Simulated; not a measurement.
Theory: DFT PBE, scalar-relativistic, plane waves, PAW. All cells share a 420 eV cutoff and Γ-centred k meshes spaced at most about 0.3 Å⁻¹ (about 0.25 or finer for metals, 2π included). No spin polarisation.

All energies are static (0 K, no zero-point motion).

Question: Which of these relaxed structures of Sc₃S is the lowest in energy?
A.

```
Sc S
1.0
    -2.02507    2.02507    4.90493
     2.02507   -2.02507    4.90493
     2.02507    2.02507   -4.90493
Sc S
3 1
Cartesian
  0.0000 0.0000 4.9049
  2.0251 0.0000 2.4525
  0.0000 2.0251 2.4525
  0.0000 0.0000 0.0000
```

B.

```
Sc S
1.0
     6.10018    0.00000    0.00000
    -3.05009    5.28291    0.00000
     0.00000    0.00000    4.73575
Sc S
6 2
Direct
  0.82771 0.65543 0.25000
  0.17228 0.82771 0.75000
  0.34457 0.17228 0.25000
  0.17228 0.34457 0.75000
  0.82771 0.17228 0.25000
  0.65543 0.82771 0.75000
  0.33333 0.66667 0.25000
  0.66667 0.33333 0.75000
```

C.

```
Sc S
1.0
     3.48518    0.00000    0.00000
    -1.74259    3.01825    0.00000
     0.00000    0.00000    8.38116
Sc S
3 1
Cartesian
  0.0000 2.0122 6.8389
  1.7426 1.0061 1.5423
  0.0000 0.0000 4.1906
  0.0000 0.0000 0.0000
```

Answer: C. The next of these, A, lies 0.51 eV/atom higher. Forms: C P-3m1; A I4/mmm; B P6_3/mmc. Counting Sc atoms around S (those within 1.25 times the shortest such distance or 1.15 times the sum of covalent radii; a plus sign parts nearer from farther groups): C has S 6; A has S 4+8; B has S 12. All come from invented guesses.

In P-3m1, I4/mmm an odd number of electrons in the primitive cell allows no gap without spin; a larger cell or a magnetic state could open one. A magnetic state wasn't ruled out in cells without spin, among them P-3m1, I4/mmm. Cells relaxed within their symmetry can be saddle points. Some candidate types were left out of the draw beforehand, so a known form may be missing.
